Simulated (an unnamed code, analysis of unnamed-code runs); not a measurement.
**Sb_P in monolayer P: energy, spin and levels**

We look for the structure, spin, formation energy and gap states of neutral Sb_P in monolayer P. Model: a cell of 48 host atoms with 1 P taken out and 1 Sb put in.

Method: plane-wave PAW DFT, PBEsol and HSE06; supercells relaxed in a periodic cell with vacuum, the primitive cell and the final single points with the Coulomb interaction cut along the normal, in the unnamed code.

## (1) Set-up

The cell holds 48 atoms: 47 P and 1 Sb. Its edges and angles: a = 13.140 Å, b = 13.280 Å, c = 31.000 Å, α = 90.0°, β = 90.0°, γ = 90.0°. It derives from P (P monolayer (from Cmce)), repeated 4×3×1. Vacuum lies along c. Nearest the centre at fractional (0.500, 0.387, 0.466): Sb30 at 0.01 Å, P20 at 2.22 Å, P32 at 2.22 Å, P29 at 2.24 Å, P18 at 3.29 Å, P42 at 3.29 Å, P28 at 3.36 Å, P16 at 3.36 Å.

Coordinates:

```xyz
48
Lattice="13.1404 0.0000 0.0000 0.0000 13.2797 0.0000 0.0000 0.0000 31.0000" Properties=species:S:1:pos:R:3
P     0.0000   -0.0070   16.5583
P     0.0000    0.7213   14.4417
P     1.6426    2.9346   16.5583
P     1.6426    2.2062   14.4417
P     0.0000    4.4195   16.5583
P     0.0000    5.1479   14.4417
P     1.6426    7.3612   16.5583
P     1.6426    6.6328   14.4417
P     0.0000    8.8461   16.5583
P     0.0000    9.5744   14.4417
P     1.6426   11.7877   16.5583
P     1.6426   11.0594   14.4417
P     3.2851   -0.0070   16.5583
P     3.2851    0.7213   14.4417
P     4.9277    2.9346   16.5583
P     4.9277    2.2062   14.4417
P     3.2851    4.4195   16.5583
P     3.2851    5.1479   14.4417
P     4.9277    7.3612   16.5583
P     4.9277    6.6328   14.4417
P     3.2851    8.8461   16.5583
P     3.2851    9.5744   14.4417
P     4.9277   11.7877   16.5583
P     4.9277   11.0594   14.4417
P     6.5702   -0.0070   16.5583
P     6.5702    0.7213   14.4417
P     8.2128    2.9346   16.5583
P     8.2128    2.2062   14.4417
P     6.5702    4.4195   16.5583
Sb    6.5702    5.1479   14.4417
P     8.2128    7.3612   16.5583
P     8.2128    6.6328   14.4417
P     6.5702    8.8461   16.5583
P     6.5702    9.5744   14.4417
P     8.2128   11.7877   16.5583
P     8.2128   11.0594   14.4417
P     9.8553   -0.0070   16.5583
P     9.8553    0.7213   14.4417
P    11.4979    2.9346   16.5583
P    11.4979    2.2062   14.4417
P     9.8553    4.4195   16.5583
P     9.8553    5.1479   14.4417
P    11.4979    7.3612   16.5583
P    11.4979    6.6328   14.4417
P     9.8553    8.8461   16.5583
P     9.8553    9.5744   14.4417
P    11.4979   11.7877   16.5583
P    11.4979   11.0594   14.4417
```

The cell's shortest repeat is 13.1 Å.

## (2) The perfect sheet

One layer is cut from the bulk crystal and relaxed, atoms and in-plane cell, with the Coulomb interaction cut along the normal so that the layer doesn't feel its images.

The input, cell/input.yaml:

```yaml
crystal:
  lattice:
    - [3.3164, 0.0, 0.0]
    - [0.0, 4.3793, 0.0]
    - [0.0, 0.0, 26.130768]
  atoms:
    - { symbol: P, position: [0.0, 0.0, 0.5407712] }
    - { symbol: P, position: [0.0, 0.16136, 0.4592288] }
    - { symbol: P, position: [0.5, 0.66136, 0.5407712] }
    - { symbol: P, position: [0.5, 0.5, 0.4592288] }
  periodic: [true, true, false]
basis:
  ecutwfc: 420
  xc_grid: 2
hamiltonian:
  xc: pbesol
kpoints:
  mp_grid: { grid: [10, 8, 1] }
scf:
  occupations: { method: fermi_dirac, width: 0.02 }
  max_iter: 100
relax:
  f_tol: 0.005
  max_steps: 60
  cell: {}
output:
  forces: true
checkpoint:
  write: "../cell.run"
  compress: false
  write_wavefunctions: false
  write_every: 100000
```

On the command line:

```bash
$ dft run input.yaml --threads 4 --pin off --max-ram 9420MiB --backend cpu --events-out ev --progress --plain --runs-dir out
```

Numbers of over 12 decimals in the logs are rounded to 6 here.

The log of the run:

```text
[... repeated set-up lines and file paths are left out, and long positions are rounded to six places ...]
Warning: crystal.periodic: the lattice vector that does not repeat stood 0.000° off the slab's normal, 26.131 Å along it as the deck builds it. [...]
crystal.periodic: the lattice vector that does not repeat stood 0.000° off the slab's normal, 26.131 Å along it as the deck builds it. [...]
Engine: dft, aarch64-unknown-linux-gnu
Pseudopotentials: kind: paw
Pseudopotential: P, paw, valence charge 5, recommended cutoff 420 eV (normal), P.paw
Functional definition: PBEsol
  exchange = pbesol_x
  correlation = pbesol_c
Crystal: 4 atoms, lattice volume = 407.552 Å³
Basis set: ecut = 420 eV, 8013 PW (Γ), exchange–correlation on 48×60×384 points (8 copies of the dense FFT grid, shifted against one another)
Bands: 14, of which v1, the nominal top of the filled ones, is band 10 counted from 1 (9 counted from 0)
Symmetry: 8 space group operations
Space group: Pmna (ITA 53), of the structure as read, at distance tolerance 7.4e-5 Å
k-points: 30 of 80
Non-local potential: P, projectors of the file, l = 0: 2, l = 1: 2, l = 2: 2
PAW form: soft (Blöchl's): semilocal exchange-correlation on the pseudo side does not see the compensation charge
PAW frozen core: P, regenerated for the run's functional, and the local potential with it (the file was generated under x = pbe(κ = 0.804, μ = 0.219515), c = pbe(β = 0.066725))
PAW one-centre angular grid: P, 110 points (default); XC on 64 Gauss nodes
Initial density: superposition of atomic densities (neutral atoms: chi_scale 0, normalization atom), corrected by the library's trained network
Initial wavefunctions: pseudopotential atomic-orbital guess
Functional: x = pbesol(κ = 0.804, μ = 0.123457), c = pbesol(β = 0.046)
SCF iter   1: F=—  HF=-2959.926876 eV  |F-HF|=—  |Δ(HF+E_count)|=         —  Δρ=1.54e-3  dr2=1.11e-2  ethr=1.77e-3  ⟨swp⟩=13.5  Hψ=4611  notcnv=0
preconditioner: auto → Resta (q_TF=auto, 1.651 Å⁻¹)  ε∞=1.9  [insulator: Δε(μ)=0.627 eV  Ē_g=8.804 eV  σ=0.020 eV  W_gap=1.00  n_scr=28 (ndim 8)  ℏωp=8.2 eV  f_vac=0.761  D(μ)=0.00/eV (n_scr^D=0)  ε∞_Penn≈1.9  vacuum switching on, ρ_ref=5.6e-3 e/Å³]
SCF iter   2: F=—  HF=-2959.925092 eV  |F-HF|=—  |Δ(HF+E_count)|=   1.78e-3  Δρ=6.60e-4  dr2=1.58e-3  ethr=5.55e-5  ⟨swp⟩=3.8  Hψ=1335  notcnv=0
SCF iter   3: F=—  HF=-2959.925137 eV  |F-HF|=—  |Δ(HF+E_count)|=   4.49e-5  Δρ=1.29e-4  dr2=7.18e-5  ethr=7.89e-6  ⟨swp⟩=2.6  Hψ=814  notcnv=0
SCF iter   4: F=—  HF=-2959.925183 eV  |F-HF|=—  |Δ(HF+E_count)|=   4.56e-5  Δρ=3.48e-5  dr2=8.39e-6  ethr=3.59e-7  ⟨swp⟩=3.2  Hψ=901  notcnv=0
SCF iter   5: F=—  HF=-2959.925185 eV  |F-HF|=—  |Δ(HF+E_count)|=   2.59e-6  Δρ=1.11e-5  dr2=4.23e-7  ethr=4.20e-8  ⟨swp⟩=2.6  Hψ=768  notcnv=0
[...]
relax step   5: F+E_penalty+E_count = -2959.92940558 eV  Δ(F+E_penalty+E_count) = +1.479e-4 eV  max|allowed force component| = 4.117e-2 eV/Å  Δτ_max = 0.0026 Å  P = -0.174 N/m  Ω = 409.542 Å³  energy of the carried Pulay correction = -7.536e-5 eV  fix = [c, alpha, beta]  (5 SCF iters, dr2 threshold 2.79e-8 eV, rejected (line search))
[...]
relax step   7: F+E_penalty+E_count = -2959.92977579 eV  Δ(F+E_penalty+E_count) = -4.575e-5 eV  max|allowed force component| = 6.748e-4 eV/Å  Δτ_max = 0.0000 Å  P = +0.016 N/m  Ω = 408.063 Å³  fix = [c, alpha, beta]  reactions: c +0.000 N/m  stress off target by 3.37e-2 N/m on what of the cell is left free  SCF on the basis re-selected at this cell (its energy is not comparable with the rows above)  (6 SCF iters)
basis re-selected at this cell: Δ(F+E_penalty+E_count) = -4.575e-5 eV, ΔP = +0.001 N/m vs the last step (what re-selecting the basis moved, of the pressure what is left beyond the Pulay correction that the steps carried, after the strain that the cell walked [...]
SCF converged after 6 iterations
Free energy (F): -2959.929776 eV
Harris-Foulkes:  -2959.929776 eV  (|F-HF|=5.60e-10)
Internal energy: -2959.929776 eV  (E = F + TS)
E sigma→0 (E₀):  -2959.929776 eV
Fermi energy:    -4.588661 eV
--- Per-component energies (eV) ---
  E_band       = -223.792762
  E_kinetic    = 280.197355
  E_local      = -14270.969101  (includes V_loc(G=0)·N_el)
  E_nonlocal   = 136.512938
  E_hartree    = 6951.177314
  E_xc         = -242.935432
  E_vxc        = -241.276864  (∫ρ·V_xc dr)
  E_paw        = -2216.507028  (= ΣΔE_a)
  E_vpaw       = -30.611822  (= ΣTr[D̂ρ^β])
  E_aug_tail   = 0.000012  (compensation charges beyond the density's cutoff)
  E_ewald      = 6402.409781
  E_core_change = 0.184384  (= ΣΔE_core)
  E_smearing   = -0.000000  (= −TS)
  E_closure    = -0.000000  (closes the sum)
  Σ components = -2959.929776   (vs F -2959.929776, Δ=0.00e0)
--- Forces (eV/Å), atoms counted from 1 ---
  atom   1  P      0.00000000     0.00010989     0.00067477
  atom   2  P      0.00000000    -0.00010989    -0.00067477
  atom   3  P      0.00000000    -0.00010989     0.00067477
  atom   4  P      0.00000000     0.00010989    -0.00067477
  max |Σ_I F_I| component: 1.08e-19 eV/Å
--- 2D stress c σ (N/m, compression-positive) ---
       -0.001118       0.000000       0.000000
        0.000000       0.033671       0.000000
        0.000000       0.000000       0.000000
  P = ½ c Tr σ = 0.0163 N/m
--- Relaxed structure (6 steps of the walk, 5 accepted, 1 SCFs on fresh bases) ---
  F+E_penalty+E_count = -2959.92977579 eV   max|allowed force component| = 6.748e-4 eV/Å   (the final SCF, on the basis selected at the relaxed cell)
  cell:  # Å, volume = 408.0627 Å³
    - [3.285103, 0.0, 0.0]
    - [0.0, 4.426562, 0.0]
    - [0.0, 0.0, 28.061531]
  atoms:
    - { symbol: P, position: [0, -0.001592, 0.503310] }
    - { symbol: P, position: [0, 0.162952, 0.427885] }
    - { symbol: P, position: [0.5, 0.662952, 0.503310] }
    - { symbol: P, position: [0.5, 0.498408, 0.427885] }
```

The job ended after 14 s (4 threads of Arm Neoverse V2, shared host; peak memory 0.66 GiB; 53 s of CPU time).

The in-plane vectors went from 3.316 and 4.379 Å, as in the bulk, to 3.285 and 4.427 Å; the layer is 2.12 Å thick between its outer atoms.

## (3) Does the sheet stay flat and symmetric?

The defect-free supercell is relaxed from atoms displaced by 0.08 Å at random. A buckling or a charge-density wave of the sheet itself would otherwise be counted to the defect.

The input, pristine.relax/input.yaml:

```yaml
crystal:
  lattice:
    - [13.1404119007, 0.0, 0.0]
    - [0.0, 13.2796871632, 0.0]
    - [0.0, 0.0, 14.0]
  atoms:
    - { symbol: P, position: [0.0, -0.0005305297, 0.5755906197] }
    - { symbol: P, position: [0.0, 0.0543171963, 0.4244093803] }
    - { symbol: P, position: [0.125, 0.220983863, 0.5755906197] }
    - { symbol: P, position: [0.125, 0.166136137, 0.4244093803] }
[... 38 atom lines left out ...]
    - { symbol: P, position: [0.875, 0.5543171963, 0.5755906197] }
    - { symbol: P, position: [0.875, 0.4994694703, 0.4244093803] }
    - { symbol: P, position: [0.75, 0.666136137, 0.5755906197] }
    - { symbol: P, position: [0.75, 0.720983863, 0.4244093803] }
    - { symbol: P, position: [0.875, 0.8876505297, 0.5755906197] }
    - { symbol: P, position: [0.875, 0.8328028037, 0.4244093803] }
basis:
  ecutwfc: 420
  xc_grid: 2
hamiltonian:
  xc: pbesol
kpoints:
  mp_grid: { grid: [2, 2, 1] }
scf:
  occupations: { method: fermi_dirac, width: 0.01 }
  max_iter: 100
output:
  forces: true
relax:
  f_tol: 0.015
  max_steps: 100
  random_displacement: { amplitude: 0.08, seed: 6455 }
```

The log of the run:

```text
[...]
Crystal: 48 atoms, lattice volume = 2443.008 Å³
Basis set: ecut = 420 eV, 47705 PW (Γ), exchange–correlation on 180×180×192 points (8 copies of the dense FFT grid, shifted against one another)
Bands: 168, of which v1, the nominal top of the filled ones, is band 120 counted from 1 (119 counted from 0)
Symmetry: 1 space group operations
k-points: 4
[...]
SCF iter   1: F=—  HF=-35517.245805 eV  |F-HF|=—  |Δ(HF+E_count)|=         —  Δρ=2.23e-3  dr2=1.50e-1  ethr=1.77e-3  ⟨swp⟩=8.8  Hψ=3969  notcnv=0  defer=82
[...]
SCF iter   7: F=-35517.223141 eV  HF=-35517.223142 eV  |F-HF|=8.66e-7  |Δ(HF+E_count)|=   1.41e-5  Δρ=8.86e-6  dr2=5.62e-6  ethr=2.34e-9  ⟨swp⟩=5.0  Hψ=2340  notcnv=0
SCF 1 converged in 7 iterations: F = -35517.223141 eV  dr2 = 5.62e-6
[...]
atom  46  P      0.00134393     0.00391691     0.00336305
  atom  47  P      0.00238095    -0.00228505     0.00009740
  atom  48  P     -0.00323785    -0.00040934     0.00299834
  max |Σ_I F_I| component: 4.25e-5 eV/Å
--- Relaxed structure (4 steps of the walk, 4 accepted, 0 SCFs on fresh bases) ---
  F+E_penalty+E_count = -35519.11242826 eV   max|allowed force component| = 1.215e-2 eV/Å
  atoms:
    - { symbol: P, position: [-7.623745516258734e-5, -0.000242, 0.575734] }
    - { symbol: P, position: [-7.41563798113544e-5, 0.054288, 0.424527] }
    - { symbol: P, position: [0.124969, 0.221181, 0.575390] }
    - { symbol: P, position: [0.124950, 0.166173, 0.424356] }
    - { symbol: P, position: [-0.000103, 0.332963, 0.575146] }
    - { symbol: P, position: [-6.760520937541692e-5, 0.388025, 0.424110] }
    - { symbol: P, position: [0.125003, 0.554284, 0.575875] }
    - { symbol: P, position: [0.124982, 0.499860, 0.424589] }
[...]
- { symbol: P, position: [0.750040, 0.666164, 0.575999] }
    - { symbol: P, position: [0.749940, 0.720982, 0.424855] }
    - { symbol: P, position: [0.874937, 0.887848, 0.575783] }
    - { symbol: P, position: [0.874955, 0.832828, 0.424709] }
[key lines of the parts left out:]
SCF converged after 7 iterations
Free energy (F): -35519.112428 eV
Fermi energy:    -0.097554 eV
```

The job ended after 85 s (4 threads; peak memory 7.9 GiB).

A first try of the k-points missed the dense mesh's energy by 36 meV an atom, so the mesh was refined. At a 2×2×1 Γ-centred mesh the symmetric supercell lies within 1 meV an atom of the primitive cell's dense mesh.

It returns to the energy of the symmetric cell, so the symmetric sheet is kept as the host.

## (4) Band edges against the vacuum level

With the interaction cut along the normal, the potential far from the sheet is the zero of energy, so band edges and defect states of different cells share one scale, as long as a cell has no dipole along the normal.

The input, host/input.yaml:

```yaml
crystal:
  lattice:
    - [3.2851029752, 0.0, 0.0]
    - [0.0, 4.4265623877, 0.0]
    - [0.0, 0.0, 31.0]
  atoms:
    - { symbol: P, position: [0.0, -0.001591589, 0.5341376992] }
    - { symbol: P, position: [0.0, 0.162951589, 0.4658623008] }
    - { symbol: P, position: [0.5, 0.662951589, 0.5341376992] }
    - { symbol: P, position: [0.5, 0.498408411, 0.4658623008] }
  periodic: [true, true, false]
basis:
  ecutwfc: 420
  xc_grid: 2
hamiltonian:
  xc: pbesol
kpoints:
  mp_grid: { grid: [8, 6, 1] }
  band_path: { path: [VBM, CBM], npoints: 1 }
scf:
  occupations: { method: fixed }
  max_iter: 100
output:
  forces: true
  eigenvalues: true
  write_potential: true
  volumetric_format: npy
```

The log of the run:

```text
[...]
Crystal: 4 atoms, lattice volume = 450.793 Å³
Basis set: ecut = 420 eV, 8847 PW (Γ), exchange–correlation on 48×60×432 points (8 copies of the dense FFT grid, shifted against one another)
Bands: 14, of which v1, the nominal top of the filled ones, is band 10 counted from 1 (9 counted from 0)
Symmetry: 8 space group operations
[...]
k-points: 20 of 48
[...]
SCF iter   1: F=—  HF=-2959.926990 eV  |F-HF|=—  |Δ(HF+E_count)|=         —  Δρ=1.45e-3  dr2=1.09e-2  ethr=1.77e-3  ⟨swp⟩=7.5  Hψ=2121  notcnv=0  defer=38
[...]
SCF iter   6: F=-2959.926029 eV  HF=-2959.926029 eV  |F-HF|=4.00e-8  |Δ(HF+E_count)|=   7.41e-7  Δρ=2.03e-6  dr2=1.59e-8  ethr=5.00e-10  ⟨swp⟩=22.8  Hψ=3962  notcnv=0
SCF 1 converged in 6 iterations: F = -2959.926029 eV  dr2 = 1.59e-8
[...]
NSCF: frozen V_eff on 16 k-points
[...]
SCF converged after 6 iterations
Free energy (F): -2959.926029 eV
[...]
Internal energy: -2959.926029 eV  (E = F + TS)
E sigma→0 (E₀):  -2959.926029 eV
Fermi energy:    -4.935847 eV
[...]
--- Forces (eV/Å), atoms counted from 1 ---
  atom   1  P      0.00000000     0.00685147    -0.00992785
  atom   2  P     -0.00000000    -0.00685147     0.00992785
  atom   3  P     -0.00000000    -0.00685147    -0.00992785
  atom   4  P      0.00000000     0.00685147     0.00992785
  max |Σ_I F_I| component: 2.78e-17 eV/Å
--- Band table (eV; the first three rows and the last of 20) ---
[...]
[... further k-points left out ...]
```

Run time: 5.2 s. Hardware: 4 threads; peak memory 0.66 GiB; 19 s of CPU time.

The band edges were searched for over the zone, on the density of this mesh. The valence top lies 4.93 eV and the conduction bottom 4.25 eV below the vacuum level: a gap of 0.68 eV.

(Part 1 of 3 ends here.)

[Logs are printed without paths, hosts, clocks, repeated set-up lines and the standing remarks that a program may print on its own settings, such as how far it seeks lower states.]

[Hosts, paths, dates, database ids (printed as entryN), source tags and the programs' standing remarks are cut or masked in the printed files.]

[Maps of the electrostatic potential energy from the unnamed code leave out the sawtooth potential of an applied field or a dipole correction, so their vacuum need not be flat.]
